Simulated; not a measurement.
## Two states of Co3W

```
CELL_PARAMETERS angstrom
5.00438 0.00000 0.00000
-0.28722 -4.10427 0.00000
0.00000 0.00000 20.04641
ATOMIC_POSITIONS crystal
Co 0.01572 0.22905 0.46372
Co 0.25462 0.74341 0.42402
Co 0.52385 0.24523 0.46488
Co 0.54629 0.74077 0.53409
Co 0.29162 0.23626 0.57559
Co 0.05162 0.74061 0.53664
W 0.78212 0.22889 0.57598
W 0.75300 0.74058 0.42743
```

The numbers come from plane-wave PAW DFT: PBE, with U_eff = 2.96 eV on Co d (all-electron-ortho-atomic projectors), dipole correction along c, 420 eV, 4×5×1 (shifted by 0, 0.5, 0 steps) k points, fermi-dirac occupations (width 0.1 eV). Nothing was relaxed.

State A: Co1 up, Co2 up, Co3 down, Co4 down, Co5 down, Co6 down, W7 up (collinear spin). State B: Co1 up, Co2 up, Co3 up, Co4 up, Co5 up, Co6 up, W7 down, W8 down (collinear spin).

Problem. Which state is lower, and how do they differ?

Solution. State B is lower by 22.0 meV an atom at zero smearing; in free energy at this smearing B lies -20.0 meV an atom from A.

```json
{"state": "A", "free energy (meV/atom)": "20.0", "largest moment in a small sphere (μB)": "1.64", "net moment (μB/cell)": "2.10", "gap on mesh (eV)": "metal", "pressure (GPa)": "-0.2", "largest force (eV/Å)": "1.63"}
{"state": "B", "free energy (meV/atom)": "0.0", "largest moment in a small sphere (μB)": "1.65", "net moment (μB/cell)": "6.29", "gap on mesh (eV)": "metal", "pressure (GPa)": "-0.5", "largest force (eV/Å)": "1.46"}
```

Origin: a slab in vacuum, so it need not be a known compound. Caveats: the exchange-correlation potential is rough where the density is thin; the k mesh is coarse if the cell is a metal; stress is the mean over slab and vacuum; atoms or cell far from equilibrium.

Run times: of two timed runs behind this (inputs of 8 atoms), the shorter needed 5.5 min of wall time and the longer 7.3 min, on 2 threads (processor not recorded). The program was a development build.
